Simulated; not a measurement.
# CuO (P6_3mc): further runs, part 2 of 2

Earlier steps stand in the parts before.

**5. Band structure, PBE+U**

Input file input.yaml:

```yaml
crystal:
  lattice:
    - [3.28802443, 0.0, 0.0]
    - [-1.64401221, 2.84751268, 0.0]
    - [0.0, 0.0, 5.38502486]
  atoms:
    - { symbol: Cu, position: [0.6666666667, 0.3333333333, 0.0] }
    - { symbol: Cu, position: [0.3333333333, 0.6666666667, 0.5] }
    - { symbol: O, position: [0.6666666667, 0.3333333333, 0.6252] }
    - { symbol: O, position: [0.3333333333, 0.6666666667, 0.1252] }
hamiltonian:
  xc: pbe
  pseudopotentials: { kind: paw }
  hubbard: { sites: [{ species: Cu, l: d, u_eff: 5.3 }] }
kpoints:
  mp_grid: { grid: [9, 9, 5] }
  band_path:
    path:
      - [[0.0, 0.0, 0.0], [0.5, 0.0, 0.0], [0.3333333333, 0.3333333333, 0.0], [0.0, 0.0, 0.0], [0.0, 0.0, 0.5], [0.5, 0.0, 0.5], [0.3333333333, 0.3333333333, 0.5], [0.0, 0.0, 0.5]]
      - [[0.5, 0.0, 0.5], [0.5, 0.0, 0.0]]
      - [[0.3333333333, 0.3333333333, 0.0], [0.3333333333, 0.3333333333, 0.5]]
    npoints: 14
scf:
  occupations: { method: fermi_dirac, width: 0.05 }
  n_extra_bands: 10
output:
  forces: true
  stress: true
  eigenvalues: true
  fatbands: false
```

Potentials or basis: built-in PAW.

The run is started by

```console
dft run input.yaml --threads 2 --pin off --max-ram 5632MiB --backend cpu --events-out ev --progress --plain --runs-dir out
```

Output:

```text
Warning: RAYON_NUM_THREADS=2 ignored (pool sized by the plan → 2); use --threads N
Cu: projections on atomic orbitals take those of the free atom [Ne] 3s2 3p6 3d10 4s1, of charge +0.00 (hamiltonian.pseudopotentials.projection_atoms); the dataset's partial waves leave at most 2.0e-6 of an orbital's norm unspanned inside its sphere
O: projections on atomic orbitals take those of the free atom [He] 2s2 2p4, of charge +0.00 (hamiltonian.pseudopotentials.projection_atoms); the dataset's partial waves leave at most 1.9e-8 of an orbital's norm unspanned inside its sphere
scf.n_extra_bands = 10 over 25 filled bands (N_el = 50.0): the run solves 35 bands
Engine: dft, aarch64-unknown-linux-gnu
Pseudopotentials: kind: paw
Pseudopotential: Cu, paw, valence charge 19, recommended cutoff 420 eV (normal), Cu.paw
Pseudopotential: O, paw, valence charge 6, recommended cutoff 420 eV (normal), O.paw
Functional definition: PBE
  parameter kappa = 0.804
  parameter beta = 0.06672455060314922
  exchange = pbe_x(kappa = kappa, mu = beta*pi^2/3)
  correlation = pbe_c(beta = beta)
Crystal: 4 atoms, lattice volume = 50.418 Å³
Basis set: ecut = 420 eV, 989 PW (Γ), exchange–correlation on 48×48×72 points (8 copies of the dense FFT grid, shifted against one another)
Bands: 35, of which v1, the nominal top of the filled ones, is band 25 counted from 1 (24 counted from 0)
Symmetry: 12 space group operations
Space group: P63mc (ITA 186), of the structure as read, at distance tolerance 3.7e-5 Å
k-points: 36 of 405 (time reversal used)
Non-local potential: Cu, projectors of the file, l = 0: 3, l = 1: 2, l = 2: 3, l = 3: 1
Non-local potential: O, projectors of the file, l = 0: 2, l = 1: 2, l = 2: 1
PAW form: soft (Blöchl's): semilocal exchange-correlation on the pseudo side does not see the compensation charge
PAW one-centre angular grid: Cu, 590 points (default); XC on 64 Gauss nodes
PAW one-centre angular grid: O, 110 points (default); XC on 64 Gauss nodes
Initial density: superposition of atomic densities (chi_scale 0.1, normalization cell, long waves of neutral atoms under a Hubbard term (reshape's long-wave potential 0.00 eV rms, cloud 1.98 Å wide))
Initial wavefunctions: pseudopotential atomic-orbital guess
Functional: x = pbe(κ = 0.804, μ = 0.2195149727645171), c = pbe(β = 0.06672455060314922)
SCF iter   1: F=—  HF=-14379.604038 eV  |F-HF|=—  |Δ(HF+E_count)|=         —  Δρ=9.51e-2  dr2=3.44e0  ethr=3.10e-3  ⟨swp⟩=5.0  Hψ=4628  notcnv=0  defer=8
preconditioner: auto → LDOS  [metal: Δε(μ)=0.018 eV  Ē_g=15.586 eV  σ=0.050 eV  W_gap=0.09  n_scr=22 (ndim 8)  ℏωp=30.5 eV  f_vac=0.056  D(μ)=5.20/eV (n_scr^D=66)  β→1.0]
SCF iter   2: F=—  HF=-14381.210821 eV  |F-HF|=—  |Δ(HF+E_count)|=    1.61e0  Δρ=1.76e-1  dr2=7.73e0  ethr=3.10e-3  ⟨swp⟩=3.1  Hψ=2935  notcnv=0  defer=104  recentre
SCF iter   3: F=—  HF=-14379.282045 eV  |F-HF|=—  |Δ(HF+E_count)|=    1.93e0  Δρ=4.60e-2  dr2=7.42e-1  ethr=3.10e-3  ⟨swp⟩=2.5  Hψ=2774  notcnv=0  defer=98
SCF iter   4: F=—  HF=-14379.252550 eV  |F-HF|=—  |Δ(HF+E_count)|=   2.95e-2  Δρ=2.58e-2  dr2=1.27e-1  ethr=1.48e-3  ⟨swp⟩=2.0  Hψ=1786  notcnv=0  defer=102
SCF iter   5: F=—  HF=-14379.271869 eV  |F-HF|=—  |Δ(HF+E_count)|=   1.93e-2  Δρ=1.04e-2  dr2=1.79e-2  ethr=2.54e-4  ⟨swp⟩=2.1  Hψ=1908  notcnv=0  defer=102
SCF iter   6: F=—  HF=-14379.280117 eV  |F-HF|=—  |Δ(HF+E_count)|=   8.25e-3  Δρ=4.29e-3  dr2=3.16e-3  ethr=3.58e-5  ⟨swp⟩=2.0  Hψ=1948  notcnv=0  defer=102
SCF iter   7: F=—  HF=-14379.281989 eV  |F-HF|=—  |Δ(HF+E_count)|=   1.87e-3  Δρ=1.15e-3  dr2=2.91e-4  ethr=6.33e-6  ⟨swp⟩=2.1  Hψ=1924  notcnv=0  defer=102
SCF iter   8: F=—  HF=-14379.282161 eV  |F-HF|=—  |Δ(HF+E_count)|=   1.73e-4  Δρ=6.67e-4  dr2=1.26e-4  ethr=5.83e-7  ⟨swp⟩=1.0  Hψ=1158  notcnv=0  defer=102
SCF iter   9: F=—  HF=-14379.282151 eV  |F-HF|=—  |Δ(HF+E_count)|=   1.03e-5  Δρ=2.18e-4  dr2=9.41e-6  ethr=2.53e-7  ⟨swp⟩=1.1  Hψ=1238  notcnv=0  defer=102
SCF iter  10: F=—  HF=-14379.282176 eV  |F-HF|=—  |Δ(HF+E_count)|=   2.46e-5  Δρ=7.36e-5  dr2=1.33e-6  ethr=1.88e-8  ⟨swp⟩=2.3  Hψ=1694  notcnv=0  defer=102
SCF iter  11: F=—  HF=-14379.282176 eV  |F-HF|=—  |Δ(HF+E_count)|=   3.90e-7  Δρ=4.47e-5  dr2=5.99e-7  ethr=2.66e-9  ⟨swp⟩=1.2  Hψ=1266  notcnv=0  defer=102
SCF iter  12: F=—  HF=-14379.282176 eV  |F-HF|=—  |Δ(HF+E_count)|=   1.46e-7  Δρ=2.74e-5  dr2=2.16e-7  ethr=1.20e-9  ⟨swp⟩=1.5  Hψ=1481  notcnv=0  defer=102
SCF iter  13: F=-14379.282176 eV  HF=-14379.282176 eV  |F-HF|=2.06e-8  |Δ(HF+E_count)|=   7.50e-8  Δρ=1.40e-5  dr2=3.68e-8  ethr=2.00e-10  ⟨swp⟩=8.5  Hψ=5360  notcnv=0
SCF 1 converged in 13 iterations: F = -14379.282176 eV  dr2 = 3.68e-8
NSCF: frozen V_eff on 129 k-points
SCF converged after 13 iterations
Free energy (F): -14379.282176 eV
Harris-Foulkes:  -14379.282176 eV  (|F-HF|=2.06e-8)
Internal energy: -14379.238017 eV  (E = F + TS)
E sigma→0 (E₀):  -14379.260096 eV
Entropy (-TS):   -0.044159 eV (-11.040 meV/atom)
Fermi energy:    7.416268 eV
--- Per-component energies (eV) ---
  E_band       = -1034.697022
  E_kinetic    = 937.833823
  E_local      = -10684.635513  (includes V_loc(G=0)·N_el)
  E_nonlocal   = 894.220168
  E_hartree    = 4635.043079
  E_xc         = -319.641152
  E_vxc        = -409.948836  (∫ρ·V_xc dr)
  E_hubbard    = 2.152172  (on-site DFT+U / exact-exchange correction)
  E_vhub       = -46.405491  (the Hubbard potential's part of the band-sum identity)
  E_paw        = -3652.972392  (= ΣΔE_a)
  E_vpaw       = -995.867566  (= ΣTr[D̂ρ^β])
  E_aug_tail   = 0.005500  (compensation charges beyond the density's cutoff)
  E_ewald      = -6191.243701
  E_smearing   = -0.044159  (= −TS)
  E_closure    = -0.000000  (closes the sum)
  Σ components = -14379.282176   (vs F -14379.282176, Δ=0.00e0)
--- Forces (eV/Å), atoms counted from 1 ---
  atom   1  Cu    -0.00000000    -0.00000000    -0.06835071
  atom   2  Cu     0.00000000     0.00000000    -0.06835071
  atom   3  O     -0.00000000     0.00000000     0.06837258
  atom   4  O      0.00000000     0.00000000     0.06837258
  max |Σ_I F_I| component: 4.37e-5 eV/Å
--- Stress (GPa, compression-positive) ---
       -6.818635       0.000000      -0.000000
        0.000000      -6.818635      -0.000000
       -0.000000      -0.000000      -4.879964
  P = ⅓ Tr σ = -6.1724 GPa (-61.724 kbar)
--- Band table (eV; the first three rows and the last of 36) ---
  k-point 0: bands = ["-102.7700", "-102.7694", "-60.1807", "-60.1807", "-60.1800", "-60.1800", "-60.1442", "-60.1397", "-10.2898", "-9.8425", "2.6750", "2.8584", "2.8812", "2.8812", "3.0818", "3.0818", "4.4495", "4.4495", "4.8008", "4.8008", "5.2210", "7.4638", "7.4638", "8.1217", "8.2442", "8.2442", "9.2356", "13.9819", "15.9105", "21.8627", "21.8627", "22.4121", "22.9119", "22.9119", "25.0631"]
  k-point 1: bands = ["-102.7699", "-102.7694", "-60.1807", "-60.1807", "-60.1801", "-60.1801", "-60.1438", "-60.1402", "-10.2460", "-9.8842", "2.5927", "2.7694", "2.8903", "2.8903", "3.0517", "3.0517", "4.4920", "4.4920", "4.7777", "4.7777", "5.5382", "7.5388", "7.5388", "7.6938", "8.1710", "8.1710", "9.8438", "13.3528", "16.5347", "21.2561", "21.8657", "21.8657", "22.6805", "22.6805", "25.5156"]
  k-point 2: bands = ["-102.7696", "-102.7695", "-60.1805", "-60.1805", "-60.1803", "-60.1803", "-60.1427", "-60.1413", "-10.1323", "-9.9941", "2.5181", "2.5985", "2.9240", "2.9240", "2.9853", "2.9853", "4.5950", "4.5950", "4.7050", "4.7050", "6.2392", "7.0014", "7.7359", "7.7359", "7.9776", "7.9776", "10.9608", "12.1972", "17.7765", "19.3931", "21.9616", "21.9616", "22.2562", "22.2562", "26.2340"]
  k-point 35: bands = ["-102.7693", "-102.7693", "-60.1833", "-60.1833", "-60.1831", "-60.1827", "-60.1416", "-60.1416", "-9.7342", "-9.7342", "2.6869", "2.6869", "2.7788", "2.9710", "3.7248", "3.7248", "4.5418", "4.5907", "5.1132", "5.1132", "5.4515", "5.4515", "5.8255", "6.2799", "6.9381", "6.9381", "16.2637", "16.2962", "16.4789", "16.4789", "17.3343", "17.3343", "22.8720", "24.2749", "24.2749"]
Occupation matrices written to <dir>
```

Wall time 8 s (2 threads of Arm Neoverse V2, shared host); peak memory 0.42 GiB.

Results:

```
Free energy            : -14379.2822 eV
Pressure               : -6.2 GPa
Largest force          : 0.068 eV/Å
Band gap on the k mesh : none (metal or under the smearing width)
```

Forces on the atoms (eV/Å):
```
Cu   0.000  0.000 -0.068
Cu   0.000  0.000 -0.068
O    0.000  0.000  0.068
O    0.000  0.000  0.068
```

Levels at the corners of the path, in eV from the Fermi level:
```tsv
point	band 22	band 23	band 24	band 25	band 26	band 27	band 28	band 29	band 30	band 31
Γ	0.05	0.05	0.71	0.83	0.83	1.82	6.57	8.49	14.45	14.45
M	-1.96	-1.58	-1.23	-0.23	0.04	6.81	7.69	8.73	9.94	11.32
K	-1.76	-1.76	-0.78	-0.78	-0.67	8.62	8.62	8.84	8.97	11.70
Γ	0.05	0.05	0.71	0.83	0.83	1.82	6.57	8.49	14.45	14.45
A	-0.79	0.44	0.44	0.44	0.44	4.16	4.16	11.12	11.12	14.67
L	-2.14	-0.52	-0.52	-0.49	-0.49	6.94	6.94	9.06	9.06	12.74
H	-2.02	-1.36	-1.36	-0.45	-0.45	8.86	8.86	9.24	9.24	9.63
A	-0.79	0.44	0.44	0.44	0.44	4.16	4.16	11.12	11.12	14.67
L	-2.14	-0.52	-0.52	-0.49	-0.49	6.94	6.94	9.06	9.06	12.74
M	-1.96	-1.58	-1.23	-0.23	0.04	6.81	7.69	8.73	9.94	11.32
K	-1.76	-1.76	-0.78	-0.78	-0.67	8.62	8.62	8.84	8.97	11.70
H	-2.02	-1.36	-1.36	-0.45	-0.45	8.86	8.86	9.24	9.24	9.63
```

Eigenvalues of the final occupation matrices:
```
  site  spin  trace               eigenvalues
site 1     1   4.78  0.93 0.93 0.94 0.99 0.99
site 2     1   4.78  0.93 0.93 0.94 0.99 0.99
```

Caveat: the pressure holds a Pulay correction of +0.6 GPa for the finite cutoff; the run has no spin polarisation; U without spin polarisation on a metal has little footing.

**6. Summary**

```csv
level,U,cutoff (eV),hubbard projectors,double counting,gap on the mesh (eV),pressure (GPa),largest force (eV/Å)
RPBE,-,420,-,-,none,-4.7,0.08
r2SCAN+U,Cu d U = 5.3 eV,500,ortho-atomic (the default),fll (the default),none,-11.6,0.05
PBE,-,420,-,-,none,-9.1,0.07
PBE+U,Cu d U = 5.3 eV,420,ortho-atomic (the default),fll (the default),none,-6.2,0.07
```

Alike in all rows: task band structure; potentials or basis built-in PAW; no spin polarisation; cell as given; k mesh 9 × 9 × 5; smearing fermi-dirac 0.05 eV.

Every run on the cell as given and a fine mesh finds a metal. The pressure there spans -11.6 GPa (r2SCAN+U) to -4.7 GPa (RPBE); a positive pressure means that this level wants a larger cell, a negative one a smaller.

Caveats: the run has no spin polarisation; semilocal functionals often make such compounds metallic where correlation or magnetic order opens a gap, which also shifts bond lengths (some runs); the PAW data sets come from PBE, with cores solved anew for the run's functional, which leaves a small shift of forces and pressure (some runs); U without spin polarisation on a metal has little footing (some runs).

Total energies depend on the potentials used, so only differences within one code and one set of settings carry meaning.
